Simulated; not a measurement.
An unnamed-code input:

```yaml
crystal:
  lattice:
    - [2.7013333992, 0.0, 0.0]
    - [-1.3506666996, 2.3394233478, 0.0]
    - [0.0, 0.0, 4.5535026513]
  atoms:
    - { symbol: Si, position: [0.3333333333, 0.6666666667, 0.25] }
    - { symbol: Si, position: [0.6666666667, 0.3333333333, 0.75] }
hamiltonian:
  xc: hse06
  pseudopotentials:
    kind: paw
    paw:
      Si: "pseudopotentials/Si.paw"
basis:
  ecutwfc: 420
  fft_grid_basis: typed
kpoints:
  mp_grid: { grid: [7, 7, 4], shift: [0, 0, 0] }
magnetization:
  spin_polarized: false
scf:
  occupations: { method: fermi_dirac, width: 0.1 }
```

and its output:

```
Engine: dft, x86_64-unknown-linux-gnu
Pseudopotentials: kind: paw
Pseudopotential: Si, paw, valence charge 4, recommended cutoff 420 eV (normal) 
Functional definition: HSE06
  parameter a = 0.25
  parameter omega = 0.11/bohr
  exchange = pbe_x - a*pbe_x_sr(omega) + a*exact_x_sr(omega)
  correlation = pbe_c
Crystal: 2 atoms, lattice volume = 28.776 Å³
Basis set: ecut = 420 eV, 549 PW (Γ)
Bands: 8, of which v1, the nominal top of the filled ones, is band 4 counted from 1 (3 counted from 0)
Symmetry: 24 space group operations
Space group: P63/mmc (ITA 194), of the structure as read, at distance tolerance 3.1e-5 Å
k-points: 24 of 196
Non-local potential: Si, projectors of the file, l = 0: 2, l = 1: 2, l = 2: 2
PAW form: soft (Blöchl's): semilocal exchange-correlation on the pseudo side does not see the compensation charge
PAW frozen core: Si, regenerated for the run's functional, and the local potential with it (the file was generated under x = pbe(κ = 0.804, μ = 0.2195149727645171), c = pbe(β = 0.06672455060314922))
PAW one-centre angular grid: Si, 110 points (default); XC on 64 Gauss nodes
Initial density: superposition of atomic densities (neutral atoms: chi_scale 0, normalization atom), corrected by the library's trained network
Initial wavefunctions: pseudopotential atomic-orbital guess
Functional: x = pbe(κ = 0.804, μ = 0.2195149727645171), c = pbe(β = 0.06672455060314922), warm-up for x = pbe(κ = 0.804, μ = 0.2195149727645171) + 0.25 (exact − pbe) at short range (hse, ω = 0.20786987370883472 Å⁻¹), c = pbe(β = 0.06672455060314922); HSE06 as pw.x's `hse` composes it (authors' and Libxc's form: `xc: wpbeh`)
SCF iter   1: F=—  HF=-1270.592054 eV  |F-HF|=—  |Δ(HF+E_count)|=         —  Δρ=3.59e-3  dr2=2.06e-3  ethr=1.77e-3  ⟨swp⟩=6.9  Hψ=973  notcnv=0
SCF iter   2: F=—  HF=-1270.592431 eV  |F-HF|=—  |Δ(HF+E_count)|=   3.77e-4  Δρ=2.20e-3  dr2=7.95e-4  ethr=2.58e-5  ⟨swp⟩=2.3  Hψ=311  notcnv=0
iter 3 solved again at ethr=4.93e-9 eV; its pass at ethr=9.93e-6 eV (dr2=3.95e-7 eV) is discarded
SCF iter   3: F=—  HF=-1270.592596 eV  |F-HF|=—  |Δ(HF+E_count)|=   1.65e-4  Δρ=7.64e-5  dr2=5.98e-7  ethr=4.93e-9  ⟨swp⟩=4.5  Hψ=798  notcnv=0
eigensolver tolerance schedule calibrated: the retry pair's looser diagonalisation under-reported the residual by θ = 0.34 (0.10/decade); ethr = c·dr2/N_el runs at the constant in force after the calibration composes with the one it found (an armed cap, an earlier calibration), c = 9.5e-2
SCF iter   4: F=—  HF=-1270.592597 eV  |F-HF|=—  |Δ(HF+E_count)|=   8.54e-7  Δρ=1.01e-5  dr2=1.19e-8  ethr=4.93e-9  ⟨swp⟩=2.8  Hψ=344  notcnv=0
SCF iter   5: F=-1270.592597 eV  HF=-1270.592597 eV  |F-HF|=9.12e-11  |Δ(HF+E_count)|=   2.08e-8  Δρ=1.18e-6  dr2=2.23e-10  ethr=1.40e-10  ⟨swp⟩=3.3  Hψ=346  notcnv=0
SCF 1 converged in 5 iterations: F = -1270.592597 eV  dr2 = 2.23e-10
Initial density: handed on by an earlier stage of this run
Initial wavefunctions: those handed on with the density
Functional: x = pbe(κ = 0.804, μ = 0.2195149727645171) + 0.25 (exact − pbe) at short range (hse, ω = 0.20786987370883472 Å⁻¹), c = pbe(β = 0.06672455060314922); HSE06 as pw.x's `hse` composes it (authors' and Libxc's form: `xc: wpbeh`)
Exchange kernel: α = 0.2500, screened, ω = 0.2079 Å⁻¹, Wigner–Seitz truncation, v(0) = 1042.8825 eV·Å³, q-mesh 7×7×4, nearest image of the exchange supercell L = 18.21 Å, pair-density grid 9×9×18, without the augmentation charges, whose exchange is taken in its separable form by FFT convolution over the k-point mesh (sized by the pseudopotential files, 16×16×32 at the most), smooth part of the exact exchange by density-matrix convolution
Frozen-core exchange: fock
iter 1 solved again at ethr=3.27e-5 eV; its pass at ethr=1.00e-1 eV (dr2=2.77e-3 eV) is discarded
SCF iter   1: F=—  HF=-1271.280918 eV  |F-HF|=—  |Δ(HF+E_count)|=         —  Δρ=3.09e-3  dr2=3.09e-3  ethr=3.27e-5  ⟨swp⟩=3.9  Hψ=986  notcnv=0
SCF iter   2: F=—  HF=-1271.279417 eV  |F-HF|=—  |Δ(HF+E_count)|=   1.50e-3  Δρ=1.26e-3  dr2=5.50e-4  ethr=3.27e-5  ⟨swp⟩=2.0  Hψ=292  notcnv=0
SCF iter   3: F=—  HF=-1271.280009 eV  |F-HF|=—  |Δ(HF+E_count)|=   5.92e-4  Δρ=2.49e-4  dr2=2.26e-5  ethr=5.41e-6  ⟨swp⟩=2.1  Hψ=294  notcnv=0
SCF iter   4: F=—  HF=-1271.280004 eV  |F-HF|=—  |Δ(HF+E_count)|=   5.12e-6  Δρ=4.17e-5  dr2=1.06e-6  ethr=1.94e-7  ⟨swp⟩=3.9  Hψ=429  notcnv=0
SCF iter   5: F=-1271.280009 eV  HF=-1271.280009 eV  |F-HF|=3.31e-8  |Δ(HF+E_count)|=   5.35e-6  Δρ=1.87e-5  dr2=9.75e-8  ethr=4.65e-9  ⟨swp⟩=3.7  Hψ=539  notcnv=0  defer=1
SCF 2 converged in 5 iterations: F = -1271.280009 eV  dr2 = 9.75e-8
hybrid outer 1: dexx = +9.134e-4 eV, tail = 7.39e-7 eV
Exchange kernel: α = 0.2500, screened, ω = 0.2079 Å⁻¹, Wigner–Seitz truncation, v(0) = 1042.8825 eV·Å³, q-mesh 7×7×4, nearest image of the exchange supercell L = 18.21 Å, pair-density grid 9×9×18, without the augmentation charges, whose exchange is taken in its separable form by FFT convolution over the k-point mesh (sized by the pseudopotential files, 16×16×32 at the most), smooth part of the exact exchange by density-matrix convolution
Frozen-core exchange: fock
SCF iter   1: F=—  HF=-1271.280012 eV  |F-HF|=—  |Δ(HF+E_count)|=         —  Δρ=2.22e-5  dr2=1.05e-7  ethr=4.62e-8  ⟨swp⟩=4.3  Hψ=552  notcnv=0
SCF iter   2: F=-1271.280012 eV  HF=-1271.280012 eV  |F-HF|=2.07e-8  |Δ(HF+E_count)|=   6.55e-9  Δρ=9.31e-6  dr2=2.72e-8  ethr=1.22e-9  ⟨swp⟩=2.7  Hψ=332  notcnv=0
SCF 3 converged in 2 iterations: F = -1271.280012 eV  dr2 = 2.72e-8
hybrid outer 2: dexx = +1.138e-8 eV, tail = 5.93e-8 eV, Δε = 2.87e-4 eV (about 8.28e-5 eV left of the loop's levels)
hybrid SCF converged: 2 outer / 7 inner (+5 warm-up), last move |dexx| = 1.14e-8 eV, tail = 5.93e-8 eV
Stability not checked: this state was not tested for a lower state beside it, because the functional holds exact exchange (a hybrid, or Hartree-Fock), whose exchange loop this test does not read (fock_operator; see scf.lower_state_search)
Free energy (F): -1271.280012 eV
Frozen-core exchange: fock
Harris-Foulkes:  -1271.280012 eV  (|F-HF|=2.07e-8)
Internal energy: -1271.245935 eV  (E = F + TS)
E sigma→0 (E₀):  -1271.262973 eV
Entropy (-TS):   -0.034077 eV (-17.038 meV/atom)
Fermi energy:    11.036026 eV
--- Per-component energies (eV) ---
  E_band       = 34.548028
  E_kinetic    = 82.068308
  E_local      = 6.991618  (includes V_loc(G=0)·N_el)
  E_nonlocal   = 49.321255
  E_hartree    = 0.795873
  E_xc         = -91.623648
  E_vxc        = -78.388856  (∫ρ·V_xc dr)
  E_exx        = -10.833572  (= α·E_x^exact, valence–valence)
  E_paw        = -1034.298071  (= ΣΔE_a)
  E_vpaw       = -5.369175  (= ΣTr[D̂ρ^β])
  E_aug_tail   = 0.000015  (compensation charges beyond the density's cutoff)
  E_ewald      = -273.549479
  E_core_change = -0.118233  (= ΣΔE_core)
  E_smearing   = -0.034077  (= −TS)
  E_closure    = 0.000000  (closes the sum)
  Σ components = -1271.280012   (vs F -1271.280012, Δ=0.00e0)
--- Band table (eV; the first three rows and the last of 24) ---
  k-point 0: bands = ["-5.5538", "1.6424", "2.7179", "20.4912", "20.4912", "21.8513", "21.8513", "22.4954"]
  k-point 1: bands = ["-5.0712", "-1.2331", "6.5511", "17.2545", "20.8635", "20.8635", "22.1764", "22.1764"]
  k-point 2: bands = ["-3.6270", "-3.6270", "11.6745", "11.6745", "21.9049", "21.9049", "21.9049", "21.9049"]
  k-point 23: bands = ["3.4860", "3.4860", "7.3680", "7.3680", "8.0330", "8.0330", "17.8781", "17.8781"]
```

Launched by

```sh
dft run input.yaml --threads 4 --pin off --max-ram 8192MiB --backend cpu --events-out ev --progress --plain --runs-dir out
```

On 4 threads of Intel(R) Xeon(R) 6975P-C (Granite Rapids) (shared host) this took about 1.7 s of wall time and 4.6 s of CPU time, with 0.68 GiB at the peak.
